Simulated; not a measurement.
# B₄SbP₃ (ordering on zincblende): the band gap by level of theory

All numbers come from a plane-wave code. No magnetic order and no zero-point or thermal motion; the cell was built from a prototype and may be hypothetical.

The cell is B₄SbP₃ as one 8-atom ordering (R3m) on the zincblende lattice; cell and atoms were relaxed with r2SCAN. It is trigonal, R3m (No. 160); conventional cell a = 3.340 Å, c = 32.826 Å, 13.21 Å³ an atom. Around P lie 4 B at 1.92–2.03 Å; around P lie 4 B at 1.96–2.03 Å; around P lie 4 B at 1.97–2.02 Å; around Sb lie 4 B at 2.13–2.29 Å; around B lie 4 P at 1.96–2.03 Å; around B lie 4 P at 1.97–2.03 Å; around B lie 3 P at 2.02 Å and 1 Sb at 2.29 Å; around B lie 1 P at 1.92 Å and 3 Sb at 2.13 Å.

```
P Sb B
1.0
     1.66978    0.96405   10.94196
    -1.66978    0.96405   10.94196
     0.00000   -1.92809   10.94196
P Sb B
3 1 4
Direct
  0.00351 0.00351 0.00351
  0.74944 0.74944 0.74944
  0.49544 0.49544 0.49544
  0.25061 0.25061 0.25061
  0.68960 0.68960 0.68960
  0.43547 0.43547 0.43547
  0.18086 0.18086 0.18086
  0.94507 0.94507 0.94507
```

Relaxed lattice by functional, symmetry kept:
```tsv
functional	k mesh	a (Å)	c (Å)	volume (Å³/atom)
PBE	8×8×8	3.349	32.934	13.33
r2SCAN	8×8×8	3.340	32.826	13.21
```

Band edges at fixed r2SCAN geometry:
```tsv
level	k mesh	gap (eV)	kind	edges	least direct gap (eV)	rough cost
PBE+SOC	8×8×8	0.11	indirect	Γ → (0.234, 0.234, -0.182)	1.64	2.5 core-minutes
r2SCAN	8×8×8	0.29	indirect	Γ → (0.234, 0.234, -0.182)	1.91	50 core-seconds
HSE06	6×6×6	0.74	indirect	Γ → (0.234, 0.234, -0.182)	2.45	16 core-minutes
PBE0	6×6×6	1.41	indirect	Γ → (0.234, 0.234, -0.182)	3.13	15 core-minutes
```
PBE+SOC: smearing of 0.02 eV; the others have fixed occupations.
Wave cutoffs: 420 eV, 500 eV (r2SCAN).
Points off the special ones are mesh points or PBE's searched band edges, reused at the other levels. PBE's own run along the path (0.22 eV) came before the search for the edges and missed one, so it isn't listed.
Costs come from shared machines and give only the order. The runs had 4 threads of Arm Neoverse V2, with other jobs on the host.

HSE06 gives an indirect gap of 0.74 eV, from Γ to k = (0.234, 0.234, -0.182); the least direct gap is 2.45 eV at Γ.

All these functionals give a gap of the same kind, indirect.

Only the levels marked +SOC include spin-orbit coupling.

Coordinates of k points refer to the reciprocal vectors of the primitive cell of the runs.

Small gaps with spin-orbit coupling can be splittings of inverted bands, not the fundamental gap; semilocal functionals often invert bands that the real crystal keeps in order.
